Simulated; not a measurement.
Method: DFT PBE, scalar-relativistic, plane waves, PAW. Settings: cutoff 420 eV, Γ-centred meshes spaced at most about 0.3 Å⁻¹, and about 0.25 Å⁻¹ or finer for metals (2π included), Gaussian smearing. Collinear spin in cells that started with moments and kept them past the coarse steps, no spin elsewhere.

Temperature and zero-point effects are left out.

Compare these two cells of AlRh2, each relaxed at this level.

A. (no spin) Space group P6/mmm (No. 191), hexagonal, a = 4.297 Å, c = 2.741 Å. Around Al lie 2 Al at 2.74 Å and 12 Rh at 2.83 Å; around Rh lie 3 Rh at 2.48 Å, 2 Rh at 2.74 Å and 6 Al at 2.83 Å.

B. (site moments under 0.1 μB) Space group R-3m (No. 166), trigonal, a = 2.787 Å, c = 18.755 Å. Al is surrounded by 6 Rh at 2.55 Å and 6 Al at 2.79 Å; around Rh lie 3 Al at 2.55 Å and 9 Rh at 2.79–2.81 Å.

Question: Which is lower in energy, and by how much?

Answer: B is lower, by 165 meV/atom. A has space group P6/mmm (No. 191), 14.6 Å³/atom and no gap on its mesh; B has space group R-3m (No. 166), 14.0 Å³/atom and no gap. Counting all near atoms (those within 1.25 times the shortest distance at each site; a plus sign parts nearer from farther groups), A has Al 14, Rh 3+8 and B has Al 12, Rh 12. The denser one is the lower, and pressure would at first widen the difference. Both come from invented guesses.

Cells relaxed within their symmetry can be saddle points.

Cost: of two of the runs behind this (PBE cell relaxation; inputs of 3 atoms), the shorter needed 38 s of wall time and the longer 7 min, on one thread of Arm Neoverse V1. Launch command: `dft run input.yaml --threads 1 --pin off --max-ram 2560MiB --backend cpu --events-out ev --progress --plain --runs-dir out`. The hosts were shared with other jobs. The program was a development build.
